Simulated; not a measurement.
Method: DFT PBE, scalar-relativistic, plane waves, PAW. Settings: cutoff 420 eV, Γ-centred meshes spaced at most about 0.3 Å⁻¹, and about 0.25 Å⁻¹ or finer for metals (2π included), Gaussian smearing. No spin polarisation.

Temperature and zero-point effects are left out.

Compare these two cells of MgZr2N2, each relaxed at this level.

A.

Space group Cmmm (No. 65). a = 3.112 Å, b = 15.467 Å, c = 3.180 Å, α = 90.00°, β = 90.00°, γ = 90.00°
| atom | site | symmetry | x | y | z |
| --- | --- | --- | --- | --- | --- |
| Mg | 2a | mmm | 0.0000 | 0.0000 | 0.0000 |
| Zr | 4j | m2m | 0.5000 | 0.8501 | 0.5000 |
| N | 4i | m2m | 0.5000 | 0.6450 | 0.0000 |

B.

Space group P3m1 (No. 156). a = 3.226 Å, b = 3.226 Å, c = 7.842 Å, α = 90.00°, β = 90.00°, γ = 120.00°
| atom | site | symmetry | x | y | z |
| --- | --- | --- | --- | --- | --- |
| Mg | 1a | 3m. | 0.0000 | 0.0000 | 0.9974 |
| Zr | 1c | 3m. | 0.6667 | 0.3333 | 0.6756 |
| Zr | 1b | 3m. | 0.3333 | 0.6667 | 0.3433 |
| N | 1b | 3m. | 0.3333 | 0.6667 | 0.8424 |
| N | 1a | 3m. | 0.0000 | 0.0000 | 0.5114 |

Question: Which form is favoured at zero pressure, and by what margin per atom?

Answer: B is lower, by 289 meV/atom. A has space group Cmmm (No. 65), 15.3 Å³/atom and no gap on its mesh; B has space group P3m1 (No. 156), 14.1 Å³/atom and no gap. Counting N atoms around Mg and Zr (those within 1.25 times the shortest such distance or 1.15 times the sum of covalent radii, 1.27 where that leaves under three; a slash parts the counts of unlike sites), A has Mg 2, Zr 4 and B has Mg 3, Zr 3/6. The denser one is the lower, and pressure would at first widen the difference. In A, Mg has 2 N at 2.24 Å, 4 Mg at 3.11–3.18 Å and 8 Zr at 3.21 Å; Zr is surrounded by 4 N at 2.23 Å, 4 Zr at 3.11–3.18 Å and 4 Mg at 3.21 Å; around N lie 4 Zr at 2.23 Å and 1 Mg at 2.24 Å. In B, around Mg lie 3 N at 2.22 Å, 6 Zr at 3.14–3.29 Å and 6 Mg at 3.23 Å; Zr on its first site has 6 N at 2.26–2.28 Å, 3 Mg at 3.14 Å and 9 Zr at 3.20–3.23 Å; around N on its first site lie 3 Mg at 2.22 Å and 3 Zr at 2.28 Å; 2 more sites not described. Both come from invented guesses. The lowest form computed isn't among them: it has space group I4/mmm (No. 139), 14.0 Å³/atom and lies 15 meV/atom below the best shown.

Cells relaxed within their symmetry can be saddle points. Some types were kept out of the candidates beforehand, so the set may lack a known form.
